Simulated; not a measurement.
**Two states of Zr₂Fe**

```xyz
6
Lattice="5.1460 0.0000 0.0000 -1.2883 5.0067 0.0000 0.0000 0.0000 12.5054" Properties=species:S:1:pos:R:3 pbc="T T T"
Fe    0.6767    3.4014    3.2134
Fe   -0.5019    4.3505    0.8812
Zr    1.8376    3.8793    0.6014
Zr    1.9352    0.8424    3.0111
Zr    3.3373    4.1203    3.4568
Zr   -0.3420    1.6502    1.2834
```

Method: r2SCAN; PAW, plane waves to 500 eV, 4×4×1 (shifted by 0.5, 0, 0 steps) mesh, fermi-dirac occupations (width 0.1 eV), atoms fixed.

State A: Fe1 up, Fe2 up, Zr3 down, Zr4 down, Zr5 down, Zr6 down (collinear spin). State B: Fe1 up, Fe2 down (collinear spin).

Problem. Which state is lower, and how do they differ?

Solution. State A is lower by 32.2 meV an atom at zero smearing.

| state | free energy (meV/atom) | largest moment in a small sphere (μB) | net moment (μB/cell) | gap on mesh (eV) | pressure (GPa) | largest force (eV/Å) |
| --- | --- | --- | --- | --- | --- | --- |
| A | 0.0 | 2.37 | 1.53 | metal | -2.5 | 1.35 |
| B | 31.9 | 2.29 | 0.41 | metal | -2.6 | 1.18 |

Origin: a slab in vacuum, so it need not be a known compound. Caveats: the exchange-correlation potential is rough where the density is thin; the k mesh is coarse if the cell is a metal; stress is the mean over slab and vacuum.

Run times: of two timed runs behind this (inputs of 6 atoms), the shorter needed 2.3 min of wall time and the longer 2.9 min, on one thread (processor not recorded). The program was a development build.
